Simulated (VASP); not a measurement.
# V in VASP: single point with PBE+D3(BJ)

Aim: the single point of V with PBE+D3(BJ).

Program: VASP 6.6.1. These are calculated values, not measurements. Logs are shortened: lines on timing, memory, paths and dates and some standing lists are left out, and cuts for length are marked.

## 1. The cell of the first run

The cell holds a slab with vacuum, 25 atoms: a = 6.040 Å, b = 9.060 Å, c = 16.530 Å, α = 90.00°, β = 90.00°, γ = 90.00°.

## 2. Single point, PBE+D3(BJ)

Input file INCAR:

```
SYSTEM = V
PREC = Accurate
ENCUT = 520
EDIFF = 1E-6
ISMEAR = -1
SIGMA = 0.1
LREAL = Auto
LASPH = .True.
NELM = 80
ALGO = Normal
ISIF = 2
LWAVE = .False.
LCHARG = .True.
GGA = PE
IVDW = 12
LELF = .True.
LVHAR = .True.
NBANDS = 180
```

Input file KPOINTS:

```
regular mesh
0
Gamma
  2 1 1
  0 0 0
```

Input file POSCAR:

```
V
1.0
    6.0400000000      0.0000000000      0.0000000000
    0.0000000000      9.0600000000      0.0000000000
    0.0000000000      0.0000000000     16.5300000000
V
25
Direct
    0.2500000000      0.1666667000      0.0604961000
    0.7500000000      0.1666667000      0.0604961000
    0.2500000000      0.5000000000      0.0604961000
    0.7500000000      0.5000000000      0.0604961000
    0.2500000000      0.8333333000      0.0604961000
    0.7500000000      0.8333333000      0.0604961000
    0.0004837916      0.0000982204      0.1403253903
    0.4995313498      0.0001945140      0.1404153978
    0.0016851029      0.3324058558      0.1388667299
    0.4975982798      0.3321167108      0.1388141875
    0.0017500532      0.6681081361      0.1388533485
    0.4977058508      0.6679939555      0.1389778742
    0.2499699730      0.1670194510      0.2314722150
    0.7499815459      0.1661161598      0.2304764250
    0.2492949211      0.5001223748      0.2302540823
    0.7495795186      0.5002862724      0.2247511943
    0.2497783185      0.8333762099      0.2315376224
    0.7499372848      0.8346301222      0.2305427416
   -0.0044900363      0.0007089596      0.3105875902
    0.5085741010      0.0002394797      0.3107540519
   -0.0095058525      0.3398423541      0.3153579155
    0.5058729780      0.3403613477      0.3151582144
   -0.0090894491      0.6607907401      0.3151150853
    0.5070462564      0.6604654688      0.3155577820
    0.7471600153      0.5006978691      0.3861287312
```

Potentials or basis: VASP PAW PBE potentials, release 64 (V_sv).

Started as:

```sh
$ cat potpaw_PBE.64/V_sv/POTCAR > POTCAR
$ mpirun -np 1 vasp_std > vasp.out
```

OUTCAR:

```text
SYSTEM = V
   PREC = Accurate
   ENCUT = 520
   EDIFF = 1E-6
   ISMEAR = -1
   LREAL = Auto
   LASPH = .True.
   NELM = 80
   ISIF = 2
   GGA = PE
   IVDW = 12
 IVDW          = 12

 ion  position               nearest neighbor table
   1  0.250  0.167  0.060-  10 2.48   9 2.49   7 2.51   8 2.51  13 2.83
   2  0.750  0.167  0.060-   9 2.50  10 2.50   7 2.51   8 2.51  14 2.81
   3  0.250  0.500  0.060-  10 2.50   9 2.50  12 2.50  11 2.50  15 2.81
   4  0.750  0.500  0.060-   9 2.51  11 2.51  10 2.51  12 2.51  16 2.72
   5  0.250  0.833  0.060-  12 2.48  11 2.48   7 2.51   8 2.51  17 2.83
   6  0.750  0.833  0.060-  11 2.50  12 2.50   7 2.51   8 2.51  18 2.81
   7  0.000  0.000  0.140-   1 2.51   5 2.51   2 2.51   6 2.51  18 2.60  14 2.60  17 2.61  13 2.61
                            19 2.81
   8  0.500  0.000  0.140-   1 2.51   5 2.51   2 2.51   6 2.51  18 2.60  14 2.60  13 2.61  17 2.61
                            20 2.82
   9  0.002  0.332  0.139-   1 2.49   3 2.50   2 2.50   4 2.51  16 2.58  15 2.61  13 2.61  14 2.62
                            21 2.92
  10  0.498  0.332  0.139-   1 2.48   3 2.50   2 2.50   4 2.51  16 2.58  13 2.61  15 2.62  14 2.62
                            22 2.92
  11  0.002  0.668  0.139-   5 2.48   6 2.50   3 2.50   4 2.51  16 2.58  17 2.61  15 2.61  18 2.62
                            23 2.92
  12  0.498  0.668  0.139-   5 2.48   3 2.50   6 2.50   4 2.51  16 2.58  17 2.61  15 2.62  18 2.63
                            24 2.92
  13  0.250  0.167  0.231-  19 2.52  20 2.54  22 2.60  10 2.61   8 2.61   7 2.61  21 2.61   9 2.61
                             1 2.83
  14  0.750  0.166  0.230-  20 2.48  19 2.49  21 2.56  22 2.57   8 2.60   7 2.60   9 2.62  10 2.62
                             2 2.81
  15  0.249  0.500  0.230-  22 2.54  23 2.55  24 2.55  21 2.56   9 2.61  11 2.61  12 2.62  10 2.62
                             3 2.81
  16  0.750  0.500  0.225-  23 2.54  21 2.54  22 2.55  24 2.55  12 2.58   9 2.58  11 2.58  10 2.58
                            25 2.67   4 2.72
  17  0.250  0.833  0.232-  19 2.52  20 2.54  24 2.61  23 2.61   7 2.61  12 2.61   8 2.61  11 2.61
                             5 2.83
  18  0.750  0.835  0.231-  20 2.48  19 2.49  23 2.56  24 2.57   8 2.60   7 2.60  11 2.62  12 2.63
                             6 2.81
  19  0.996  0.001  0.311-  14 2.49  18 2.49  13 2.52  17 2.52   7 2.81
  20  0.509  0.000  0.311-  18 2.48  14 2.48  13 2.54  17 2.54   8 2.82
  21  0.990  0.340  0.315-  25 2.38  16 2.54  15 2.56  14 2.56  13 2.61  23 2.91   9 2.92
  22  0.506  0.340  0.315-  25 2.37  15 2.54  16 2.55  14 2.57  13 2.60  24 2.90  10 2.92
  23  0.991  0.661  0.315-  25 2.38  16 2.54  15 2.55  18 2.56  17 2.61  21 2.91  11 2.92
  24  0.507  0.660  0.316-  25 2.36  16 2.55  15 2.55  18 2.57  17 2.61  22 2.90  12 2.92
  25  0.747  0.501  0.386-  24 2.36  22 2.37  23 2.38  21 2.38  16 2.67

  LATTYP: Found a simple orthorhombic cell.
 ALAT       =     6.0400000000
 B/A-ratio  =     1.5000000000
 C/A-ratio  =     2.7367549669

  Lattice vectors:

 A1 = (   6.0400000000,   0.0000000000,   0.0000000000)
 A2 = (   0.0000000000,   9.0600000000,   0.0000000000)
 A3 = (   0.0000000000,   0.0000000000,  16.5300000000)

Analysis of symmetry for initial positions (statically):
=====================================================================
 Subroutine PRICEL returns:
 Original cell was already a primitive cell.

 Routine SETGRP: Setting up the symmetry group for a
 simple orthorhombic supercell.

 Subroutine GETGRP returns: Found  1 space group operations
 (whereof  1 operations were pure point group operations)
 out of a pool of  8 trial point group operations.

The static configuration has the point symmetry C_1 .

Analysis of symmetry for dynamics (positions and initial velocities):
=====================================================================
 Subroutine PRICEL returns:
 Original cell was already a primitive cell.

 Routine SETGRP: Setting up the symmetry group for a
 simple orthorhombic supercell.

 Subroutine GETGRP returns: Found  1 space group operations
 (whereof  1 operations were pure point group operations)
 out of a pool of  8 trial point group operations.

The dynamic configuration has the point symmetry C_1 .

 Subroutine INISYM returns: Found  1 space group operations
 (whereof  1 operations are pure point group operations),
 and found     1 'primitive' translations

----------------------------------------------------------------------------------------

                                     Primitive cell

  volume of cell :     904.5613

  direct lattice vectors                    reciprocal lattice vectors
     6.040000000  0.000000000  0.000000000     0.165562914  0.000000000  0.000000000
     0.000000000  9.060000000  0.000000000     0.000000000  0.110375276  0.000000000
     0.000000000  0.000000000 16.530000000     0.000000000  0.000000000  0.060496068

  length of vectors
     6.040000000  9.060000000 16.530000000     0.165562914  0.110375276  0.060496068

  position of ions in fractional coordinates (direct lattice)
     0.250000000  0.166666700  0.060496100
     0.750000000  0.166666700  0.060496100
     0.250000000  0.500000000  0.060496100
     0.750000000  0.500000000  0.060496100
     0.250000000  0.833333300  0.060496100
     0.750000000  0.833333300  0.060496100
[... 17 lines left out ...]
     0.507046256  0.660465469  0.315557782
     0.747160015  0.500697869  0.386128731

  ion indices of the primitive-cell ions
   primitive index   ion index
                 1           1
                 2           2
                 3           3
                 4           4
                 5           5
                 6           6
[... 17 lines left out ...]
                24          24
                25          25

----------------------------------------------------------------------------------------

 KPOINTS: regular mesh

Automatic generation of k-mesh.
 Grid dimensions read from file:
 generate k-points for:    2    1    1

 Generating k-lattice:

  Cartesian coordinates                     Fractional coordinates (reciprocal lattice)
     0.082781457  0.000000000  0.000000000     0.500000000  0.000000000  0.000000000
     0.000000000  0.110375276  0.000000000     0.000000000  1.000000000  0.000000000
     0.000000000  0.000000000  0.060496068     0.000000000  0.000000000  1.000000000

  Length of vectors
     0.082781457  0.110375276  0.060496068

  Shift w.r.t. Gamma in fractional coordinates (k-lattice)
     0.000000000  0.000000000  0.000000000

 Subroutine IBZKPT returns following result:
 ===========================================

 Found      2 irreducible k-points:

 Following reciprocal coordinates:
            Coordinates               Weight
  0.000000  0.000000  0.000000      1.000000
  0.500000  0.000000  0.000000      1.000000
   k-points           NKPTS =      2   k-points in BZ     NKDIM =      2   number of bands    NBANDS=    180
   number of dos      NEDOS =    301   number of ions     NIONS =     25
   total plane-waves  NPLWV = 423360
   dimension x,y,z NGX =    48 NGY =   70 NGZ =  126
   dimension x,y,z NGXF=    96 NGYF=  140 NGZF=  252
   ions per type =              25
   NGX,Y,Z   is equivalent  to a cutoff of  13.21, 12.84, 12.67 a.u.
   NGXF,Y,Z  is equivalent  to a cutoff of  26.42, 25.69, 25.34 a.u.
 SYSTEM =  V
   PREC   = accura    normal or accurate (medium, high low for compatibility)
   ISTART =      0    job   : 0-new  1-cont  2-samecut
   ICHARG =      2    charge: 1-file 2-atom 10-const
   ISPIN  =      1    spin polarized calculation?
   LNONCOLLINEAR =      F non collinear calculations
   LSORBIT =      F    spin-orbit coupling
   LASPH  =      T    aspherical Exc in radial PAW
   ENCUT  =  520.0 eV  38.22 Ry    6.18 a.u.  11.23 16.85 30.73*2*pi/ulx,y,z
   NELM   =     80;   NELMIN=  2; NELMDL= -5     # of ELM steps
   EDIFF  = 0.1E-05   stopping-criterion for ELM
   LREAL  =      T    real-space projection
   EDIFFG = 0.1E-04   stopping-criterion for IOM
   NSW    =      0    number of steps for IOM
   IBRION =     -1    ionic relax: 0-MD 1-quasi-New 2-CG
   NFREE  =      0    steps in history (QN), initial steepest desc. (CG)
   ISIF   =      2    stress and relaxation
   ISYM   =      2    0-nonsym 1-usesym 2-fastsym
   POTIM  = 0.5000    time-step for ionic-motion
   TEBEG  =    0.0;   TEEND  =   0.0 temperature during run
   PSTRESS=    0.0 pullay stress
   NELECT =     325.0000    total number of electrons
   NUPDOWN=      -1.0000    fix difference up-down
   EMIN   =  10.00;   EMAX   =-10.00  energy-range for DOS
   EFERMI =   0.00;   METHOD = LEGACY
   ISMEAR =    -1;   SIGMA  =   0.10  broadening in eV -4-tet -1-fermi 0-gaus
   EFERMI_NEDOS =   21; number of points for ismear=-14 and -15
   IALGO  =     38    algorithm
   IMIX   =      4    mixing-type and parameters
     AMIX     =   0.40;   BMIX     =  1.00
     AMIX_MAG =   1.60;   BMIX_MAG =  1.00
  volume/ion in A,a.u.               =      36.18       244.17
  Fermi-wavevector in a.u.,A,eV,Ry     =   1.163831  2.199322 18.429130  1.354503
  Thomas-Fermi vector in A             =   2.300376
   LORBIT       =      0    0 simple, 1 ext, 2 COOP (PROOUT), +10 PAW based schemes
   GGA     = PE    functional components
   LHFCALC =     F    Hartree Fock is set to
   AEXX    =    0.0000 exact exchange contribution
   IVDW    =    12    specifies the selected vdW correction
   LEPSILON=     F    determine dielectric tensor
   LRPA    =     F    only Hartree local field effects (RPA)
 non-spin polarized calculation
  energy-cutoff  :      520.00
  volume of cell :      904.56
 maximum number of plane-waves:     24314
 NGX is ok and might be reduce to    48
   NGX = 23   NGY = 33   NGZ = 61

 number of electron     324.9999954 magnetization

 Free energy of the ion-electron system (eV)
  ---------------------------------------------------
  ext. energy  EPLUGINS =         0.00000000
  ---------------------------------------------------
  free energy    TOTEN  =      -207.76148378 eV

  energy without entropy =     -206.67645505  energy(sigma->0) =     -207.21896941

 E-fermi :   1.4917     XC(G=0):  -6.1346

 val. band max:        1.4730369214   @ k =   0.0000   0.0000   0.0000
 cond. band min:       1.5071499560   @ k =   0.0000   0.0000   0.0000
 fundamental gap:      0.0341130346
 Fermi energy:         1.4916963487

 k-point     1 :       0.0000    0.0000    0.0000
  band No.  band energies     occupation
      1     -62.6565      2.00000
      2     -62.6235      2.00000
      3     -62.6022      2.00000
      4     -62.6019      2.00000
      5     -62.5878      2.00000
      6     -62.5776      2.00000
[... 166 lines left out ...]
    173       2.0172      0.01039
    174       2.0317      0.00899

 k-point     2 :       0.5000    0.0000    0.0000
  band No.  band energies     occupation
      1     -62.6470      2.00000
      2     -62.6111      2.00000
      3     -62.6062      2.00000
      4     -62.5923      2.00000
      5     -62.5875      2.00000
      6     -62.5856      2.00000
[... 166 lines left out ...]
    173       1.9171      0.02800
    174       1.9196      0.02732
 [bands above 174 left out]

------------------------ aborting loop because EDIFF is reached ----------------------------------------

 Edisp (eV)  -10.70076

 E8    (eV) :    -5.2404

  FORCE on cell =-STRESS in cart. coord.  units (eV):
  Direction    XX          YY          ZZ          XY          YZ          ZX
  --------------------------------------------------------------------------------------
  -------------------------------------------------------------------------------------
  Total     -31.86364   -19.41366     0.16672    -0.02744    -0.05442     0.04923
  in kB     -56.43752   -34.38587     0.29530    -0.04860    -0.09638     0.08720
  external pressure =      -30.18 kB  Pullay stress =        0.00 kB

 VOLUME and BASIS-vectors are now :
 -----------------------------------------------------------------------------
  energy-cutoff  :      520.00
  volume of cell :      904.56
      direct lattice vectors                 reciprocal lattice vectors
     6.040000000  0.000000000  0.000000000     0.165562914  0.000000000  0.000000000
     0.000000000  9.060000000  0.000000000     0.000000000  0.110375276  0.000000000
     0.000000000  0.000000000 16.530000000     0.000000000  0.000000000  0.060496068

 POSITION                                       TOTAL-FORCE (eV/Angst)
 -----------------------------------------------------------------------------------
      1.51000      1.51000      1.00000        -0.011192      0.105822      0.085735
      4.53000      1.51000      1.00000        -0.004351     -0.046246     -0.020824
      1.51000      4.53000      1.00000         0.003795      0.005696     -0.203280
      4.53000      4.53000      1.00000        -0.002533      0.005378     -0.087549
      1.51000      7.55000      1.00000        -0.006632     -0.103880      0.094258
      4.53000      7.55000      1.00000        -0.010869      0.051644     -0.016238
[... 17 lines left out ...]
      3.06256      5.98382      5.21617        -0.094051      0.071986     -0.017398
      4.51285      4.53632      6.38271         0.024677     -0.011422      0.030518
 -----------------------------------------------------------------------------------
    total drift:                               -0.002976     -0.007992     -0.000164

  FREE ENERGIE OF THE ION-ELECTRON SYSTEM (eV)
  ---------------------------------------------------
  free  energy   TOTEN  =      -218.4622467217 eV

  energy  without entropy=     -217.3772179912  energy(sigma->0) =     -217.91973236
```

Wall time 49 min (1 thread of AMD EPYC, shared host); peak memory 0.83 GiB.

What came out:

| Property | Result |
| --- | --- |
| Free energy | -218.4622 eV |
| Largest force | 0.203 eV/Å |
| Band gap on the k mesh | zero (an odd number of electrons rules out a gap without spin polarisation) |
| Dispersion energy per atom | -0.428 eV |

Forces on the atoms (eV/Å):
```
V   -0.011  0.106  0.086
V   -0.004 -0.046 -0.021
V    0.004  0.006 -0.203
V   -0.003  0.005 -0.088
V   -0.007 -0.104  0.094
V   -0.011  0.052 -0.016
V    0.011  0.007  0.027
V    0.012 -0.012  0.030
V    0.007 -0.015 -0.002
V    0.005  0.014  0.012
V    0.003 -0.008  0.006
V   -0.001  0.005 -0.010
V   -0.001  0.007  0.023
V   -0.001  0.023 -0.051
V   -0.011  0.009 -0.019
V   -0.005 -0.010  0.012
V    0.017  0.002  0.029
V    0.008 -0.040 -0.056
V   -0.010 -0.013  0.043
V   -0.024  0.011  0.046
V    0.080 -0.036 -0.003
V   -0.068 -0.079  0.021
V    0.080  0.055  0.027
V   -0.094  0.072 -0.017
V    0.025 -0.011  0.031
```

Levels at points of the mesh, in eV from the Fermi level:
| k point | band 159 | band 160 | band 161 | band 162 | band 163 | band 164 | band 165 | band 166 |
| --- | --- | --- | --- | --- | --- | --- | --- | --- |
| (0.00, 0.00, 0.00) | -0.02 | 0.02 | 0.05 | 0.09 | 0.12 | 0.14 | 0.21 | 0.27 |
| (0.50, 0.00, 0.00) | -0.52 | -0.45 | -0.37 | -0.36 | -0.35 | -0.05 | -0.03 | 0.04 |

Caveat: the k points lie up to 0.69 Å⁻¹ apart, too coarse for converged energies and pressures of a metal; there is no dipole correction, which matters where the two faces differ.

The gap in the log of VASP goes by the Fermi energy; the results here count the filled bands.